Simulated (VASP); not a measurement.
A run of VASP 6.6.1 is set up as follows.

Contents of INCAR:

```
SYSTEM = Si2HC2
ALGO = Normal ; EDIFF = 1E-7
ENCUT = 450 ; GGA = PE
ISIF = 2 ; ISMEAR = 0
LASPH = .True. ; LCHARG = .False.
LREAL = .False. ; LWAVE = .False.
NELM = 60 ; PREC = Accurate
SIGMA = 0.05
```

File KPOINTS:

```
k-points
0
Gamma
  8 8 1
  0 0 0
```

POSCAR

```
Si2HC2
1.0
    3.0800000000      0.0000000000      0.0000000000
   -1.5400000000      2.6673580000      0.0000000000
    0.0000000000      0.0000000000     23.7900000000
C Si H
4 4 2
Direct
    0.0000000000      1.0000000000      0.3199290000
    0.3333330000      0.6666670000      0.4246750000
    0.6666670000      0.3333330000      0.5314490000
    0.3333330000      0.6666670000      0.6377620000
    0.3333330000      0.6666670000      0.3450340000
    0.6666670000      0.3333330000      0.4515300000
    0.3333330000      0.6666670000      0.5580230000
    0.0000000000      1.0000000000      0.6639060000
    0.0000000000      1.0000000000      0.7270120000
    0.0000000000      1.0000000000      0.2734260000
```

Potentials or basis: VASP PAW PBE potentials, release 64 (C, Si, H).

Launch:

```bash
$ cat potpaw_PBE.64/C/POTCAR potpaw_PBE.64/Si/POTCAR potpaw_PBE.64/H/POTCAR > POTCAR
$ mpirun -np 1 vasp_std > vasp.out
```

Question: Estimate the largest force.

Answer: 0.009 eV/Å.

Question: Predict the band gap on the k mesh.

Answer: 2.52 eV, indirect (least direct gap 3.56 eV).

Forces in eV/Å, atoms in the order of the input:
```
C    0.000  0.000 -0.003
C    0.000  0.000  0.000
C    0.000  0.000  0.004
C    0.000  0.000  0.009
Si   0.000  0.000 -0.004
Si   0.000  0.000  0.003
Si   0.000  0.000  0.003
Si   0.000  0.000  0.005
H    0.000  0.000 -0.008
H    0.000  0.000 -0.009
```

 PBE gaps usually lie below the measured ones, often by a third to a half.

Cost: the PBE single point behind this (10 atoms in its input) took 50 s of wall time on one MPI rank of Intel Xeon Platinum 8488C (Sapphire Rapids). The host was shared with other jobs.
